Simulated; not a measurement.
An ordered 4-atom cell of Cd2SO on the rocksalt lattice (P4/mmm), relaxed with r2SCAN. Around O lie 6 Cd at 2.52–2.58 Å; around Cd lie 2 O at 2.52 Å and 4 S at 2.58 Å; around S lie 6 Cd at 2.52–2.58 Å; around Cd lie 2 S at 2.52 Å and 4 O at 2.58 Å.

Space group P4/mmm (No. 123). a = 3.651 Å, b = 3.651 Å, c = 5.033 Å, α = 90.00°, β = 90.00°, γ = 90.00°

| atom | site | symmetry | x | y | z |
| --- | --- | --- | --- | --- | --- |
| O | 1a | 4/mmm | 0.0000 | 0.0000 | 0.0000 |
| Cd | 1b | 4/mmm | 0.0000 | 0.0000 | 0.5000 |
| S | 1d | 4/mmm | 0.5000 | 0.5000 | 0.5000 |
| Cd | 1c | 4/mmm | 0.5000 | 0.5000 | 0.0000 |

3 runs of the program on this cell differ in the functional (and in the settings that go with it). Levels are in eV from each run's valence top; v1 is the last filled band, c1 the first empty one.

Run A, mean stress +0.1 GPa (compression positive):

| point | v4 | v3 | v2 | v1 | c1 | c2 |
| --- | --- | --- | --- | --- | --- | --- |
| Γ | -2.68 | -1.24 | -1.11 | -1.11 | 1.13 | 2.61 |
| X | -3.13 | -2.18 | -0.65 | -0.25 | 5.23 | 5.95 |
| M | -3.17 | -2.13 | -2.13 | -2.07 | 1.45 | 3.37 |
| Z | -2.07 | -2.07 | -1.45 | -1.45 | 4.08 | 5.46 |

Run B, mean stress 0.0 GPa (compression positive):

| point | v4 | v3 | v2 | v1 | c1 | c2 |
| --- | --- | --- | --- | --- | --- | --- |
| Γ | -2.53 | -1.08 | -0.95 | -0.95 | 0.61 | 2.04 |
| X | -2.80 | -1.86 | -0.45 | -0.23 | 4.43 | 5.44 |
| M | -3.07 | -1.87 | -1.87 | -1.77 | 0.88 | 2.70 |
| Z | -2.01 | -1.93 | -1.20 | -1.20 | 3.46 | 4.74 |

Run C, mean stress +2.9 GPa (compression positive):

| point | v4 | v3 | v2 | v1 | c1 | c2 |
| --- | --- | --- | --- | --- | --- | --- |
| Γ | -2.50 | -1.10 | -0.97 | -0.97 | 0.08 | 1.44 |
| X | -2.89 | -1.89 | -0.47 | -0.23 | 3.90 | 4.84 |
| M | -3.02 | -1.88 | -1.88 | -1.80 | 0.37 | 2.09 |
| Z | -1.97 | -1.97 | -1.22 | -1.22 | 2.93 | 4.23 |

Q: Match the runs to PBE, r2SCAN, HSE06.

A: A is HSE06, B is r2SCAN, C is PBE. In order of the gap: PBE 0.08, r2SCAN 0.61, HSE06 1.13 eV.

(Calculated; spin-unpolarised; the phase may be known or hypothetical.)

The runs are scalar-relativistic, without spin-orbit coupling.

The program warns that its thresholds are loose for a hybrid's stress.

Gaps or overlaps of about a tenth of an eV are at the limit of these meshes: between the points read a gap can be smaller or closed.

The meshes of the hybrids are coarse, so their gaps aren't converged to the digits shown.

Wall-clock times with 4 atoms in the input: PBE band structure, 5.9 s; r2SCAN single point, 10 s; r2SCAN relaxation, 23 s; PBE relaxation, 28 s; HSE06 single point, 96 s. They ran on 2 threads (processor not recorded). Launch command: `dft run input.yaml --threads 2 --pin off --max-ram 2211MiB --backend cpu --events-out ev --progress --plain --runs-dir out`. Each time covers all that its run computed. The program was a development build.
